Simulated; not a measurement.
# Ca3SiN2: competing structures

These are results of DFT PBE, scalar-relativistic, plane waves, PAW, not measurements. All cells share a 420 eV cutoff and Γ-centred k meshes spaced at most about 0.3 Å⁻¹ (about 0.25 or finer for metals, 2π included). Cells run with spin keep no moment; the others have no spin polarisation.

Formation energies are uncorrected and refer to the elements' standard structures at the same level (N₂ as a molecule).

All energies are static (0 K, no zero-point motion). Only the structures computed here compete, so a lower one can exist. A magnetic state wasn't ruled out in cells without spin, among them P6/mmm, R-3m, I4/mmm at 18.0 Å³/atom, P4mm.

Invented guesses were relaxed alike, and ends that match in structure were merged. ΔE counts from the first row. Coordination counts N atoms around Ca and Si (those within 1.25 times the shortest such distance or 1.15 times the sum of covalent radii, 1.27 where that leaves under three; the shortest distance is added where it exceeds 1.18 times the sum of covalent radii; a slash parts the counts of unlike sites). The ends were matched against large subsets of the Crystallography Open Database and the Materials Project, so a missing match doesn't prove that a structure is unreported.

```csv
#,reached from,type and space group,atoms,Å³/atom,coordination,ΔE (meV/atom),gap on mesh (eV),in databases
1,LuB2Ir3 type (P6/mmm),P6/mmm (No. 191),6,18.7,"Ca 4, Si 6 from 3.7 Å",0,0.00,no match
2,Dy2Al3Fe type (R-3m),R-3m (No. 166),6,36.3,"Ca 2, Si 2",25,0.00,no match
3,random cell,I4/mmm (No. 139),6,18.0,"Ca 2/4, Si 4 from 2.4 Å",149,0.00,no match
4,random cell,I4/mmm (No. 139),6,24.5,"Ca 4/8 from 4.8 Å, Si 8 from 4.8 Å",483,0.00,no match
5,random cell,P4mm (No. 99),6,21.3,"Ca 1/4 from 3.0 Å, Si 4",952,0.00,no match
```

The lowest: Space group P6/mmm (No. 191), hexagonal, a = 6.419 Å, c = 3.148 Å. Ca is surrounded by 4 N at 2.43 Å, 6 Ca at 3.15–3.21 Å and 4 Si at 3.57 Å; Si has 2 Si at 3.15 Å and 12 Ca at 3.57 Å; N has 6 Ca at 2.43 Å. Its energy over the elements is −0.30 eV/atom. A negative formation energy is needed for stability but isn't enough: competing phases decide. An observed structure of this formula, if there is one, may be missing.

```cif
data_structure
_symmetry_space_group_name_H-M 'P6/mmm'
_symmetry_Int_Tables_number 191
_cell_length_a 6.4190
_cell_length_b 6.4190
_cell_length_c 3.1482
_cell_angle_alpha 90.000
_cell_angle_beta 90.000
_cell_angle_gamma 120.000
_cell_volume 112.34
loop_
_atom_site_label
_atom_site_type_symbol
_atom_site_symmetry_multiplicity
_atom_site_Wyckoff_symbol
_atom_site_fract_x
_atom_site_fract_y
_atom_site_fract_z
_atom_site_occupancy
Ca1 Ca 3 f 0.00000 0.50000 0.00000 1
Si1 Si 1 b 0.00000 0.00000 0.50000 1
N1 N 2 d 0.66667 0.33333 0.50000 1
```

The second: Space group R-3m (No. 166), trigonal, a = 7.914 Å, c = 12.057 Å. Around Ca lie 2 N at 2.30 Å and 2 Si at 3.04 Å; Si has 2 N at 1.70 Å and 6 Ca at 3.04 Å; around N lie 1 Si at 1.70 Å and 3 Ca at 2.30 Å. The shortest distance is 2.43 Å (Ca–N) in the first and 1.70 Å (Si–N) in the second. Cells relaxed within their symmetry can be saddle points.

```cif
data_structure
_symmetry_space_group_name_H-M 'P 1'
_symmetry_Int_Tables_number 1
_cell_length_a 6.0851
_cell_length_b 6.0851
_cell_length_c 6.0851
_cell_angle_alpha 81.122
_cell_angle_beta 81.122
_cell_angle_gamma 81.122
_cell_volume 217.99
loop_
_atom_site_label
_atom_site_type_symbol
_atom_site_fract_x
_atom_site_fract_y
_atom_site_fract_z
_atom_site_occupancy
Ca1 Ca 0.00000 0.50000 0.00000 1
Ca2 Ca 0.50000 0.00000 0.00000 1
Ca3 Ca 0.00000 0.00000 0.50000 1
Si1 Si 0.00000 0.00000 0.00000 1
N1 N 0.85862 0.85862 0.85862 1
N2 N 0.14139 0.14139 0.14139 1
```

Some candidate types were left out of the draw beforehand, so a known form may be missing.
